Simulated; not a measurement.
input.yaml

```yaml
crystal:
  lattice:
    - [1.4687129674, 0.8479618271, 7.1478095213]
    - [-1.4687129674, 0.8479618271, 7.1478095213]
    - [0.0, -1.6959236542, 7.1478095213]
  atoms:
    - { symbol: Li, position: [0.0, 1.0, 1.0] }
    - { symbol: Li, position: [0.2221855009, 0.2221855009, 0.2221855009] }
    - { symbol: Li, position: [0.7778144991, 0.7778144991, 0.7778144991] }
hamiltonian:
  xc: pbe
  pseudopotentials:
    kind: paw
    paw:
      Li: "pseudopotentials/Li.paw"
basis:
  ecutwfc: 420
  fft_grid_basis: typed
kpoints:
  mp_grid: { grid: [16, 16, 16], shift: [0, 0, 0] }
magnetization:
  spin_polarized: false
scf:
  occupations: { method: fermi_dirac, width: 0.1 }
output:
  stress: true
```

Output

```
Engine: dft, x86_64-unknown-linux-gnu
Pseudopotentials: kind: paw
Pseudopotential: Li, paw, valence charge 3, recommended cutoff 420 eV (normal) 
Functional definition: PBE
  parameter kappa = 0.804
  parameter beta = 0.06672455060314922
  exchange = pbe_x(kappa = kappa, mu = beta*pi^2/3)
  correlation = pbe_c(beta = beta)
Crystal: 3 atoms, lattice volume = 53.412 Å³
Basis set: ecut = 420 eV, 1013 PW (Γ)
Bands: 9, of which v1, the nominal top of the filled ones, is band 5 counted from 1 (4 counted from 0)
Symmetry: 12 space group operations
Space group: R-3m (ITA 166), of the structure as read, at distance tolerance 3.8e-5 Å
k-points: 417 of 4096
Non-local potential: Li, projectors of the file, l = 0: 3, l = 1: 2, l = 2: 1
PAW form: soft (Blöchl's): semilocal exchange-correlation on the pseudo side does not see the compensation charge
PAW one-centre angular grid: Li, 110 points (default); XC on 64 Gauss nodes
Initial density: superposition of atomic densities (neutral atoms: chi_scale 0, normalization atom), corrected by the library's trained network
Initial wavefunctions: pseudopotential atomic-orbital guess
Functional: x = pbe(κ = 0.804, μ = 0.2195149727645171), c = pbe(β = 0.06672455060314922)
SCF iter   1: F=—  HF=-614.044267 eV  |F-HF|=—  |Δ(HF+E_count)|=         —  Δρ=2.15e-4  dr2=4.88e-5  ethr=1.77e-3  ⟨swp⟩=4.1  Hψ=21757  notcnv=0
SCF iter   2: F=—  HF=-614.044173 eV  |F-HF|=—  |Δ(HF+E_count)|=   9.39e-5  Δρ=1.37e-4  dr2=1.76e-5  ethr=5.42e-7  ⟨swp⟩=2.4  Hψ=8755  notcnv=0
SCF iter   3: F=—  HF=-614.044173 eV  |F-HF|=—  |Δ(HF+E_count)|=   5.12e-7  Δρ=1.72e-5  dr2=5.43e-7  ethr=1.96e-7  ⟨swp⟩=1.4  Hψ=4139  notcnv=0
SCF iter   4: F=—  HF=-614.044173 eV  |F-HF|=—  |Δ(HF+E_count)|=   1.16e-8  Δρ=9.12e-6  dr2=4.43e-7  ethr=6.04e-9  ⟨swp⟩=1.3  Hψ=3942  notcnv=0
iter 5 did not close the SCF: its close was put off for the readings that it lacked (scf_convergence_deferred on its scf_iter line)
SCF iter   5: F=-614.044173 eV  HF=-614.044173 eV  |F-HF|=3.10e-9  |Δ(HF+E_count)|=   7.95e-8  Δρ=1.33e-6  dr2=2.47e-9  ethr=4.92e-9  ⟨swp⟩=1.0  Hψ=3753  notcnv=0
SCF iter   6: F=-614.044173 eV  HF=-614.044173 eV  |F-HF|=5.14e-10  |Δ(HF+E_count)|=   1.20e-9  Δρ=5.24e-7  dr2=4.16e-10  ethr=2.74e-11  ⟨swp⟩=1.3  Hψ=9787  notcnv=0
SCF 1 converged in 6 iterations: F = -614.044173 eV  dr2 = 4.16e-10
SCF converged after 6 iterations
Free energy (F): -614.044173 eV
Harris-Foulkes:  -614.044173 eV  (|F-HF|=5.14e-10)
Internal energy: -614.000857 eV  (E = F + TS)
E sigma→0 (E₀):  -614.022515 eV
Entropy (-TS):   -0.043316 eV (-14.439 meV/atom)
Fermi energy:    1.454088 eV
--- Per-component energies (eV) ---
  E_band       = -268.820512
  E_kinetic    = 65.050190
  E_local      = -384.418171  (includes V_loc(G=0)·N_el)
  E_nonlocal   = -99.546959
  E_hartree    = 113.857103
  E_xc         = -30.838941
  E_vxc        = -39.722118  (∫ρ·V_xc dr)
  E_paw        = -63.087843  (= ΣΔE_a)
  E_vpaw       = -37.897732  (= ΣTr[D̂ρ^β])
  E_aug_tail   = 0.000056  (compensation charges beyond the density's cutoff)
  E_ewald      = -215.016292
  E_smearing   = -0.043316  (= −TS)
  E_closure    = -0.000000  (closes the sum)
  Σ components = -614.044173   (vs F -614.044173, Δ=0.00e0)
--- Stress (GPa, compression-positive) ---
        2.111374       0.000000       0.000000
        0.000000       2.111374      -0.000000
        0.000000      -0.000000       2.349237
  P = ⅓ Tr σ = 2.1907 GPa (21.907 kbar)
```

The PBE equation of state behind this (3 atoms in its input) took 26 s (wall time) on one thread (processor not recorded). The program was a development build.
